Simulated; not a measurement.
## Harmonic thermodynamics of LaPt2

The calculation used DFT PBE, scalar-relativistic, plane waves, PAW. Plane waves to 420 eV; Γ-centred k mesh 8×8×8; Gaussian smearing of 0.10 eV. No spin polarisation. Phonons by linear response, acoustic sum rule imposed.

Relaxed structure:
```
CELL_PARAMETERS angstrom
0.00000 3.93103 3.93103
3.93103 0.00000 3.93103
3.93103 3.93103 0.00000
ATOMIC_POSITIONS crystal
La 0.50000 0.50000 0.50000
La 0.75000 0.75000 0.75000
Pt 0.12500 0.12500 0.12500
Pt 0.62500 0.12500 0.12500
Pt 0.12500 0.12500 0.62500
Pt 0.12500 0.62500 0.12500
```

The cell has the cubic Laves (C15) type, in a space group that the part of the Crystallography Open Database at hand lists for this formula; it was reached from a generator's guess. In a metal, frequencies and elastic constants depend on the k mesh and the smearing, soft modes and shear constants most. Spin–orbit coupling is left out, which matters for heavy elements.

Force constants from linear response on a 2×2×2 q mesh, interpolated to a fine mesh.

Phonon density of states, in bins of 5 cm⁻¹:
(bin centre (cm⁻¹), share of modes (%)): (2.5, 0.0), (7.5, 0.0), (12.5, 0.1), (17.5, 0.2), (22.5, 0.3), (27.5, 0.5), (32.5, 0.8), (37.5, 1.2), (42.5, 2.4), (47.5, 3.8), (52.5, 5.0), (57.5, 8.3), (62.5, 4.5), (67.5, 4.1), (72.5, 2.1), (77.5, 3.5), (82.5, 4.5), (87.5, 4.3), (92.5, 3.6), (97.5, 4.2), (102.5, 3.6), (107.5, 3.2), (112.5, 2.8), (117.5, 4.6), (122.5, 5.4), (127.5, 5.0), (132.5, 2.3), (137.5, 4.0), (142.5, 3.9), (147.5, 1.0), (152.5, 1.5), (157.5, 1.8), (162.5, 1.4), (167.5, 0.7), (172.5, 0.7), (177.5, 1.7), (182.5, 2.0), (187.5, 1.0), (192.5, 0.3)

(1) What is the zero-point energy per atom?

(2) How large are the vibrational entropy and heat capacity at 300 K?

(3) Tabulate them against temperature.

Results:

(1) 18.4 meV.

(2) S = 5.54 k_B and C_V = 2.94 k_B per atom, 98 % of the Dulong–Petit value.

(3)
```csv
T (K),F_vib (meV/atom),S (k_B/atom),C_V (k_B/atom)
100,9.2,2.48,2.50
200,-21.0,4.36,2.86
300,-64.0,5.54,2.94
400,-115.6,6.39,2.96
500,-173.6,7.05,2.98
600,-236.8,7.60,2.98
700,-304.3,8.06,2.99
800,-375.5,8.46,2.99
900,-449.9,8.81,2.99
1000,-527.2,9.12,2.99
```

Run time: the PBE phonon run behind this took 15 min of wall time on 3 threads of AMD EPYC 7R43 (Zen 3), with a peak memory of 4.1 GiB. Launch command: `dft run input.yaml --threads 3 --pin off --max-ram 7680MiB --backend cpu --events-out ev --progress --plain --runs-dir out`. The host was shared, and the program was a development build.
